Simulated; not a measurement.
MoTe2 (2H monolayer) at its r2SCAN geometry, run in a PAW code at 4 levels of theory. (Simulation; spin polarisation is off.)

The LDA input:
```yaml
crystal:
  lattice:
    - [3.5613615028, 0.0, 0.0]
    - [-1.7806807514, 3.0842295335, 0.0]
    - [0.0, 0.0, 31.5341825584]
  atoms:
    - { symbol: Mo, position: [0.3333333333, 0.6666666667, 0.2854045759] }
    - { symbol: Te, position: [0.6666666667, 0.3333333333, 0.3421377286] }
    - { symbol: Te, position: [0.6666666667, 0.3333333333, 0.2286714232] }
  periodic: [true, true, false]
kpoints:
  mp_grid: { grid: [12, 12, 1] }
  band_path:
    path: [[0.0, 0.0, 0.0], [0.5, 0.0, 0.0], [0.3333333333, 0.3333333333, 0.0]]
    npoints: 1
hamiltonian:
  xc: lda
scf:
  occupations: { method: fixed }
  n_extra_bands: 4
output:
  forces: true
  stress: true
  eigenvalues: true
```

Main results, then, where recorded, the levels near the gap in eV from the Fermi energy (columns number the bands from 0), one row a point of the path (Γ, M, K):
```
Crystal: 3 atoms, lattice volume = 346.373 Å³
Symmetry: 12 space group operations
Space group: P-6m2 (ITA 187)
```
```
Basis set: ecut = 420 eV, 6699 PW (Γ)
k-points: 19 of 144 (time reversal used)
SCF 1 converged in 8 iterations: F = -18497.904480 eV  dr2 = 1.53e-8
Free energy (F): -18497.904480 eV
Fermi energy:    -5.184130 eV
--- Forces (eV/Å), atoms counted from 1 ---
  atom   1  Mo      0.00000      0.00000      0.00000
  atom   2  Te      0.00000      0.00000    -0.41559
  atom   3  Te      0.00000      0.00000      0.41559
--- 2D stress c σ (N/m, compression-positive) ---
       -3.617554       0.000000       0.000000
        0.000000      -3.617554       0.000000
        0.000000       0.000000       0.000000
  P = ½ c Tr σ = -3.6176 N/m
```
```tsv
band_19	band_20	band_21	band_22	band_23	band_24	band_25
-1.609	-0.894	-0.894	-0.370	3.043	3.043	3.330
-2.286	-1.531	-0.683	-0.338	1.383	1.725	3.301
-2.881	-2.839	-1.643	0.000	1.040	1.960	2.525
```

The LDA gap is direct at K: 1.04 eV.

Problem. In the first input these blocks are replaced (the band path and keys that only write files left aside):
```yaml
hamiltonian:
  xc: r2scan
```
What comes out?

Solution.
```
Basis set: ecut = 500 eV, 8911 PW (Γ)
k-points: 19 of 144 (time reversal used)
SCF 1 converged in 7 iterations: F = -18958.091188 eV  dr2 = 8.75e-8
Free energy (F): -18958.091188 eV
Fermi energy:    -5.052578 eV
--- Forces (eV/Å), atoms counted from 1 ---
  atom   1  Mo      0.00000      0.00000      0.00000
  atom   2  Te      0.00000      0.00000      0.00042
  atom   3  Te      0.00000      0.00000    -0.00042
--- 2D stress c σ (N/m, compression-positive) ---
        0.001878       0.000000       0.000000
        0.000000       0.001878       0.000000
        0.000000       0.000000       0.000000
  P = ½ c Tr σ = 0.0019 N/m
```
```tsv
band_19	band_20	band_21	band_22	band_23	band_24	band_25
-1.757	-1.011	-1.011	-0.408	3.159	3.159	3.471
-2.481	-1.714	-0.758	-0.470	1.460	1.841	3.552
-3.132	-3.062	-1.838	0.000	1.121	2.083	2.647
```
The r2SCAN gap is direct at K: 1.12 eV. The mean stress is close to zero (0.00 N/m).

r2SCANh. Against the first input these blocks differ (the band path and keys that only write files left aside):
```yaml
kpoints:
  mp_grid: { grid: [6, 6, 1] }
hamiltonian:
  xc: r2scanh
```

```
Basis set: ecut = 500 eV, 8911 PW (Γ)
k-points: 7 of 36 (time reversal used)
SCF 1 stopped early in 5 iterations: F = -18958.089821 eV  dr2 = 9.74e-5
SCF 2 stopped early in 7 iterations: F = -18957.584453 eV  dr2 = 1.45e-7
hybrid outer 1: dexx = +7.331e-4 eV, tail = 1.79e-6 eV
SCF 3 converged in 4 iterations: F = -18957.584455 eV  dr2 = 2.73e-10
hybrid outer 2: dexx = +1.423e-8 eV, tail = 6.65e-10 eV, Δε = 2.81e-4 eV, ΔF = 2.33e-4 eV/Å
Free energy (F): -18957.584455 eV
Fermi energy:    -5.295072 eV
--- Forces (eV/Å), atoms counted from 1 ---
  atom   1  Mo      0.00000      0.00000      0.00000
  atom   2  Te      0.00000      0.00000    -0.16557
  atom   3  Te      0.00000      0.00000      0.16557
--- 2D stress c σ (N/m, compression-positive) ---
       -0.886592       0.000000       0.000000
        0.000000      -0.886592       0.000000
        0.000000       0.000000       0.000000
  P = ½ c Tr σ = -0.8866 N/m
```
```tsv
band_19	band_20	band_21	band_22	band_23	band_24	band_25
-1.867	-1.069	-1.069	-0.460	3.646	3.646	3.987
-2.623	-1.827	-0.825	-0.508	1.899	2.322	4.062
-3.306	-3.217	-1.961	0.000	1.527	2.538	3.162
```

r2SCANh gives a direct gap of 1.53 eV at K. With the atoms held, the mean in-plane stress is -0.9 N/m (compression positive). (The program warns that its thresholds are loose for a hybrid's stress.)

HSE06. Against the first input these blocks differ (the band path and keys that only write files left aside):
```yaml
kpoints:
  mp_grid: { grid: [6, 6, 1] }
hamiltonian:
  xc: hse06
```

```
Basis set: ecut = 420 eV, 6699 PW (Γ)
k-points: 7 of 36 (time reversal used)
SCF 1 stopped early in 5 iterations: F = -18916.726669 eV  dr2 = 3.45e-5
Exchange kernel: α = 0.2500, screened, ω = 0.2079 Å⁻¹, Wigner–Seitz truncation, v(0) = 1046.2150 eV·Å³, q-mesh 6×6×1
SCF 2 stopped early in 7 iterations: F = -18927.550191 eV  dr2 = 1.01e-6
hybrid outer 1: dexx = +9.075e-3 eV, tail = 1.14e-4 eV
SCF 3 converged in 5 iterations: F = -18927.550291 eV  dr2 = 1.84e-9
hybrid outer 2: dexx = +8.811e-7 eV, tail = 1.84e-8 eV, Δε = 1.12e-3 eV, ΔF = 9.25e-5 eV/Å
Free energy (F): -18927.550291 eV
Fermi energy:    -5.237537 eV
--- Forces (eV/Å), atoms counted from 1 ---
  atom   1  Mo      0.00000      0.00000      0.00000
  atom   2  Te      0.00000      0.00000    -0.28360
  atom   3  Te      0.00000      0.00000      0.28360
--- 2D stress c σ (N/m, compression-positive) ---
       -2.088784       0.000000       0.000000
        0.000000      -2.088784       0.000000
        0.000000       0.000000       0.000000
  P = ½ c Tr σ = -2.0888 N/m
```
```tsv
band_19	band_20	band_21	band_22	band_23	band_24	band_25
-1.895	-1.068	-1.068	-0.467	3.632	3.632	3.972
-2.660	-1.850	-0.864	-0.486	1.847	2.276	3.981
-3.365	-3.262	-1.992	0.000	1.454	2.471	3.133
```

With HSE06 the gap is 1.45 eV and direct, at K. With the atoms held, the mean in-plane stress is -2.1 N/m (compression positive). (The program warns that its thresholds are loose for a hybrid's stress.)

Small level splittings and stresses of the hybrids carry the error of their coarser meshes.

Totals of different functionals can't be compared.

Spin-orbit coupling is left out, which matters wherever the heavy atoms make up the band edges.

The meshes of the hybrids are coarse, so their gaps aren't converged to the digits shown.

For some runs the program warns that the potential is rough where the density is thin, which bears on empty states near the vacuum.

Timing: 7 timed runs behind this (inputs of 3 atoms) took 6 s to 2.5 min of wall time each (median 15 s), on 4 threads of Arm Neoverse V1. For example: LDA single point, 6 s; r2SCAN single point, 15 s; r2SCAN relaxation, 57 s; HSE06 single point, 99 s; r2SCANh single point, 2.5 min. Launch command: `dft run input.yaml --threads 4 --pin off --max-ram 7372MiB --backend cpu --events-out ev --progress --plain --runs-dir out`. Each time covers all that its run computed. The hosts were shared with other jobs. The program was a development build.
